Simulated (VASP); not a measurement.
**VASP inputs for BeSe (strained zincblende)**

INCAR

```
ISMEAR = 0
METAGGA = R2SCAN
IBRION = -1
LASPH = .TRUE.
ISIF = 2
NSW = 0
LCHARG = .FALSE.
LWAVE = .FALSE.
SIGMA = 0.01
NBANDS = 11
EDIFF = 1E-7
ALGO = Normal
PREC = Accurate
NELM = 120
ENCUT = 520
LREAL = .FALSE.
```

KPOINTS

```
KPOINTS created by Atomic Simulation Environment
0
Gamma
8 8 8
0 0 0
```

KPOINTS_OPT

```
special points
6
Reciprocal
0.0000000000 0.0000000000 0.0000000000 1
-0.5000000000 -0.5000000000 0.0000000000 1
-0.3750000000 -0.3750000000 0.2500000000 1
-0.3750000000 0.0000000000 0.3750000000 1
0.0000000000 0.0000000000 0.5000000000 1
-0.5000000000 -0.2500000000 0.2500000000 1
```

POSCAR

```
Be Se
 1.0000000000000000
     0.0727570625000000    2.5753289633000001    2.5753289633000001
     2.5753289633000001    0.0727570625000000    2.5753289633000001
     2.5753289633000001    2.5753289633000001    0.0727570625000000
 Be  Se
   1   1
Cartesian
  0.0083594924771237  0.0083594924771237  0.0083594924771237
  1.2974942547978763  1.2974942547978763  1.2974942547978763
```

VASP ran with the recommended PBE PAW datasets (8 valence electrons in the cell).

**Question.** Predict the results.

**Answer.** gap between bands v and c 2.84 eV; least direct gap 4.73 eV; pressure 4.8 GPa.

Band v is the last that the valence electrons fill when counted band by band, and c is the next. Levels in eV from the top of v:

```json
{"point": "Γ", "v−1": "0.00", "v": "0.00", "c": "4.73", "c+1": "5.62"}
{"point": "X", "v−1": "-3.18", "v": "-2.81", "c": "2.84", "c+1": "4.55"}
{"point": "K", "v−1": "-4.42", "v": "-2.69", "c": "3.89", "c+1": "7.72"}
{"point": "L", "v−1": "-1.46", "v": "-1.28", "c": "4.81", "c+1": "6.23"}
{"point": "W", "v−1": "-4.24", "v": "-3.67", "c": "6.45", "c+1": "7.70"}
```

Run time: the r2SCAN single point behind this (2 atoms in its input) took 39 s on one MPI rank of Intel Xeon 6975P-C. The command was `mpirun -np 1 vasp_std`. The host was shared, so the time is rough.
